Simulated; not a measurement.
Zr₅Cl (P-6m2)

These are results of an electronic-structure code, DFT PBE, scalar-relativistic, plane waves, PAW, not measurements.

Plane waves to 420 eV, a k mesh through Γ of 12×12×2 on the computed 6-atom cell and Gaussian smearing (0.10 eV); no spin polarisation.

The structure is relaxed at this level of theory with its symmetry kept, and needn't be the ground state of this composition.

Space group P-6m2 (No. 187). a = 3.252 Å, b = 3.252 Å, c = 14.348 Å, α = 90.00°, β = 90.00°, γ = 120.00°
| atom | site | symmetry | x | y | z |
| --- | --- | --- | --- | --- | --- |
| Zr | 2h | 3m. | 0.3333 | 0.6667 | 0.1424 |
| Zr | 2g | 3m. | 0.0000 | 0.0000 | 0.3206 |
| Zr | 1d | -6m2 | 0.3333 | 0.6667 | 0.5000 |
| Cl | 1a | -6m2 | 0.0000 | 0.0000 | 0.0000 |

| Quantity | Value |
| --- | --- |
| Space group | P-6m2 (No. 187) |
| Volume per atom | 21.91 Å³ |
| Formation energy from the elements' standard states (uncorrected) | -0.293 eV/atom |
| Kohn–Sham band gap | none (metal) |
| Density of states at the Fermi level | 7.1 states/eV per cell |
| Orbital (Löwdin) character within 0.5 eV of the Fermi level | Zr 4d 89 %, unprojected 5 % |
| Bulk modulus | 92 GPa |
| Its pressure derivative | 4.1 |
| Bader charge by site (e) | Zr (2 in the cell) 0.34, Zr (2 in the cell) 0.16, Zr (1 in the cell) -0.08, Cl (1 in the cell) -0.90 |

Spin polarisation was left out, and a magnetic state may lie lower.

The cell was found from a proposed guess, not taken from experiment. Löwdin shares on free-atom orbitals overweight diffuse shells.

Wall time of the runs with 6 atoms in the input, where recorded: PBE cell relaxation (2 runs), 30 s to 2 min each; PBE single point, 3 min. They ran on one thread of Intel Xeon at 2.5 GHz (Skylake/Cascade Lake). Launch command: `dft run input.yaml --threads 1 --pin off --max-ram 2560MiB --backend cpu --events-out ev --progress --plain --runs-dir out`. The times give a sense of scale, and aren't a controlled comparison. The hosts were shared, and the program was a development build.
